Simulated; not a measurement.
Tubes are rolled from the relaxed GaAs monolayer (P3m1, bond 2.41 Å, gap on the mesh 1.11 eV), with Ga inside where it is buckled; atoms and period are relaxed, and energies count from the flat sheet.

All numbers below come from DFT PBE, scalar-relativistic, plane waves, PAW.

Cutoff 420 eV, Gaussian smearing of 0.05 eV, energies at zero smearing, symmetry of each start kept, no spin polarisation.

| start | atoms | k mesh | excess energy (meV/atom) | period (Å) | mean diameter (Å) | gap on the mesh (eV) | highest filled level or Fermi level under vacuum (eV) |
| --- | --- | --- | --- | --- | --- | --- | --- |
| (5,0) | 20 | 1×1×7 | -80.3 | 6.748 | 6.75 | 1.18 | 5.33 |
| (4,4) | 16 | 1×1×12 | -81.4 | 3.973 | 9.07 | 1.34 | 5.18 |

The gap is read on a mesh, which can miss the band edges, so it can be too wide.

Cost: 3 timed runs behind this (PBE cell relaxation; inputs of 2 to 20 atoms) needed 9.7 s to 4 min of wall time each, on 4 threads of Arm Neoverse V1 or Intel Xeon Platinum 8488C (Sapphire Rapids). The hosts were shared with other jobs. The program was a development build.
